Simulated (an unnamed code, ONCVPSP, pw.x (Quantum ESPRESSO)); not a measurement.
**Sn: does the ONCV potential hold in the solid?**

| Property | Result |
| --- | --- |
| Element | tin |
| Generator | ONCVPSP 4.0.1 |
| Type | optimised norm-conserving Vanderbilt (ONCV) |
| Functional | PBE |
| Relativity | scalar-relativistic |
| Frozen core | [Kr] 4d10 |
| Valence charge | 4 |
| Reference configuration | 5s2 5p1 (charge +1) |
| Partial waves | 5s: rc 1.80 bohr, ncon 4, nbas 8, qcut 3.3 1/bohr, 2 projectors, debl 1.8 Ha; 5p: rc 2.25 bohr, ncon 4, nbas 9, qcut 3 1/bohr, 2 projectors, debl 1.3 Ha; d scattering state at 0.03 Ha: rc 3.32 bohr, ncon 3, nbas 7, qcut 4.1 1/bohr, 2 projectors, debl 3.3 Ha |
| Local potential | polynomial inside 1.55 bohr (lpopt 5, dvloc0 0 Ha) |
| Core correction | none |

In the d channel the program set the typed energies aside and used 0.050, 3.350 Ha.

Crystal test: bcc Sn in pw.x 7.5, no spin, 12³ k-points, Fermi–Dirac smearing 0.01 Ry, cutoffs 95/380 Ry. The reference is all-electron LAPW (unnamed code) with the same functional, mesh and smearing; V0 and B0 come from Birch–Murnaghan fits to the pressures at five volumes. Errors are pseudo minus all-electron; Δ is the rms difference of the E(V) curves that follow from these fits, minima aligned, over ±6 % about the mean V0. Mesh and smearing are coarse, so the numbers serve the comparison and aren't converged zero-temperature values; the lattice is a test structure that the element need not adopt.

| V (Å³/atom) | P all-electron (GPa) | P pseudo (GPa) |
| --- | --- | --- |
| 26.399 | 2.38 | 0.00 |
| 27.093 | 0.96 | -1.28 |
| 27.788 | -0.26 | -2.38 |
| 28.483 | -1.32 | -3.33 |
| 29.177 | -2.23 | -4.13 |

All-electron: a0 = 3.809 Å (V0 = 27.63 Å³/atom), B0 = 46.7 GPa.

Pseudopotential: mean pressure error (GPa): -2.13; a0 (Å): 3.752; a0 error (%): -1.51; B0 error (%): +12.7; Δ (meV/atom): 13.3. The largest radius (3.32 bohr) exceeds half the bond length (3.12 bohr), so the spheres overlap, which is one possible source of error among others. This is a poor potential for the solid. The generator flags a localised state at positive energy (s at 3 eV).

At the middle volume, how do free energy and pressure move when the wave cutoff is lowered (ecutrho kept at four times it)?

```json
{"cutoff (Ry)": "43", "shift of F (meV/atom)": "+9.7", "shift of P (GPa)": "-0.02"}
{"cutoff (Ry)": "57", "shift of F (meV/atom)": "+6.6", "shift of P (GPa)": "+0.03"}
{"cutoff (Ry)": "76", "shift of F (meV/atom)": "+2.4", "shift of P (GPa)": "+0.06"}
```

Input at the middle volume:

```
&control
  calculation='scf', prefix='x', pseudo_dir='./', outdir='./tmp', tstress=.true., disk_io='low'
/
&system
  ibrav=0, nat=1, ntyp=1, ecutwfc=95, ecutrho=380, nbnd=9,
  occupations='smearing', smearing='fd', degauss=0.01
/
&electrons
  conv_thr=1e-09, mixing_beta=0.4, electron_maxstep=70
/
ATOMIC_SPECIES
Sn 1.0 Sn.UPF
CELL_PARAMETERS angstrom
  -1.90809107 1.90809107 1.90809107
  1.90809107 -1.90809107 1.90809107
  1.90809107 1.90809107 -1.90809107
ATOMIC_POSITIONS crystal
Sn 0.0000 0.0000 0.0000
K_POINTS automatic
12 12 12 0 0 0
```

```bash
pw.x < Sn.scf.in > Sn.scf.out
```

Lines of the output:

```
Message from routine setup:
     using ibrav=0 with symmetry is DISCOURAGED, use correct ibrav instead
     lattice parameter (alat)  =       6.2454  a.u.
     unit-cell volume          =     187.5227 (a.u.)^3
     number of electrons       =         4.00
     number of Kohn-Sham states=            9
     kinetic-energy cutoff     =      95.0000  Ry
     charge density cutoff     =     380.0000  Ry
     scf convergence threshold =      1.0E-09
     Exchange-correlation= PBE
     number of k points=    72  Fermi-Dirac smearing, width (Ry)=  0.0100
     iteration #  1     ecut=    95.00 Ry     beta= 0.40
     total energy              =      -7.01502495 Ry
     estimated scf accuracy    <       0.03762797 Ry
     iteration #  2     ecut=    95.00 Ry     beta= 0.40
     total energy              =      -7.01203211 Ry
     estimated scf accuracy    <       0.01233176 Ry
     iteration #  3     ecut=    95.00 Ry     beta= 0.40
     total energy              =      -7.01238816 Ry
     estimated scf accuracy    <       0.00001091 Ry
     iteration #  4     ecut=    95.00 Ry     beta= 0.40
     c_bands:  1 eigenvalues not converged
     c_bands:  1 eigenvalues not converged
     c_bands:  1 eigenvalues not converged
     c_bands:  2 eigenvalues not converged
     c_bands:  1 eigenvalues not converged
     c_bands:  1 eigenvalues not converged
     c_bands:  2 eigenvalues not converged
     c_bands:  2 eigenvalues not converged
     [... 4 repeated lines left out ...]
     total energy              =      -7.01240285 Ry
     estimated scf accuracy    <       0.00000332 Ry
     iteration #  5     ecut=    95.00 Ry     beta= 0.40
     total energy              =      -7.01240296 Ry
     estimated scf accuracy    <       0.00000006 Ry
     iteration #  6     ecut=    95.00 Ry     beta= 0.40
     total energy              =      -7.01240297 Ry
     estimated scf accuracy    <          6.7E-09 Ry
     iteration #  7     ecut=    95.00 Ry     beta= 0.40
     total energy              =      -7.01240298 Ry
     estimated scf accuracy    <          3.7E-09 Ry
     iteration #  8     ecut=    95.00 Ry     beta= 0.40
     the Fermi energy is     6.2552 ev
!    total energy              =      -7.01240298 Ry
     estimated scf accuracy    <          2.6E-11 Ry
     smearing contrib. (-TS)   =      -0.00264941 Ry
     The total energy is F=E-TS. E is the sum of the following terms:
     one-electron contribution =       3.04465372 Ry
     hartree contribution      =       0.05689394 Ry
     xc contribution           =      -2.03705598 Ry
     ewald contribution        =      -8.07424525 Ry
     convergence has been achieved in   8 iterations
          total   stress  (Ry/bohr**3)                   (kbar)     P=      -23.81
```

The 8 pw.x runs together took about 2.4 min on one core of a shared server CPU.
